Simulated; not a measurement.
# K4BeP2: the cost of one run

Computed with an electronic-structure code (reference: DFT PBEsol, plane waves, PAW, scalar-relativistic, no spin polarisation, unless a step's input says otherwise).

## (1) The starting structure

The structure is trigonal, space group R-3m (No. 166). Conventional cell: a = 5.541 Å, b = 5.541 Å, c = 25.167 Å, α = 90.00°, β = 90.00°, γ = 120.00°. Be (site symmetry -3m) has 2 P at 2.01 Å as nearest neighbours. Around K (site symmetry 3m) lie 3 P at 3.33 Å and 3 Be at 3.38 Å and 6 K at 3.81 to 3.86 Å. P (site symmetry 3m) is surrounded by 1 Be at 2.01 Å. K (site symmetry 3m) has 4 P at 3.23 to 3.40 Å as nearest neighbours.

Coordinates:

```xyz
7
Lattice="2.7706 4.7989 0.0000 -2.7706 4.7989 0.0000 0.0000 -3.1993 8.3889" Properties=species:S:1:pos:R:3 pbc="T T T"
Be    0.0000    0.0000    0.0000
K     0.0000    3.1993    1.0776
K     0.0000    3.1993    7.3114
P     0.0000    0.0000    2.0096
P     0.0000    6.3985    6.3794
K     0.0000    0.0000    5.2430
K     0.0000    6.3985    3.1459
```

## (2) Reference

input.yaml

```yaml
crystal:
  lattice:
    - [2.77064, 4.798889, 0.0]
    - [-2.77064, 4.798889, 0.0]
    - [0.0, -3.199256, 8.388933]
  atoms:
    - { symbol: Be, position: [0.0, 0.0, 0.0] }
    - { symbol: K, position: [0.37615, 0.37615, 0.12845] }
    - { symbol: K, position: [0.62385, 0.62385, 0.87155] }
    - { symbol: P, position: [0.07985, 0.07985, 0.23955] }
    - { symbol: P, position: [0.92015, 0.92015, 0.76045] }
    - { symbol: K, position: [0.20833, 0.20833, 0.62499] }
    - { symbol: K, position: [0.79167, 0.79167, 0.37501] }
  symmetry: { tolerance: 0.0003 }
kpoints:
  mp_grid: { grid: [4, 4, 4], shift: [0, 0, 0] }
magnetization:
  spin_polarized: false
scf:
  occupations: { method: gaussian, width: 0.1352 }
hamiltonian:
  pseudopotentials: { kind: paw }
  xc: pbesol
basis:
  ecutwfc: 420
output:
  forces: true
  stress: true
  eigenvalues: true
```

The run is started by

```
> dft run input.yaml --threads 1 --pin off --max-ram 2560MiB --backend cpu --events-out ev --progress --plain --runs-dir out
```

Q: Estimate wall time and peak memory on 1 thread of Arm Neoverse V1, shared host.

About 6.1 s, with a peak of 0.43 GiB.
